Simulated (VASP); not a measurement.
A run of VASP 6.6.1 is set up as follows.

File INCAR:

```
SYSTEM = InSe
PREC = Accurate
ENCUT = 520
EDIFF = 1E-6
ISMEAR = 0
SIGMA = 0.04
LREAL = .False.
LASPH = .True.
NELM = 100
ALGO = Fast
ISIF = 2
LWAVE = .False.
LCHARG = .False.
LDIPOL = .True.
IDIPOL = 3
DIPOL = 0.5 0.5 0.362
GGA = PS
IVDW = 12
NBANDS = 27
```

File KPOINTS:

```
regular mesh
0
Gamma
  12 12 1
  0 0 0
```

File POSCAR:

```
InSe
1.0
    3.8774096402      0.0000000000      0.0000000000
   -1.9387048201      3.3579352493      0.0000000000
    0.0000000000      0.0000000000     28.7600000000
Se In
2 2
Direct
    0.6666666667      0.3333333333      0.2672587486
    0.6666666667      0.3333333333      0.4558015949
    0.3333333333      0.6666666667      0.3138796955
    0.3333333333      0.6666666667      0.4093936408
```

Potentials or basis: VASP PAW PBE potentials, release 64 (Se, In_d).

Command:

```sh
$ cat potpaw_PBE.64/Se/POTCAR potpaw_PBE.64/In_d/POTCAR > POTCAR
$ mpirun -np 1 vasp_std > vasp.out
```

(1) Estimate the dispersion energy per atom.

(2) Estimate the band gap on the k mesh.

## Answers

(1) -0.216 eV.

(2) 2.11 eV, direct.

Caveat: spin-orbit coupling is left out, which moves the levels of the heavy elements.

The PBEsol+D3(BJ) single point behind this (4 atoms in its input) took 9.1 min of wall time on one MPI rank of Intel Xeon Platinum 8259CL (Skylake/Cascade Lake). The host was shared with other jobs.
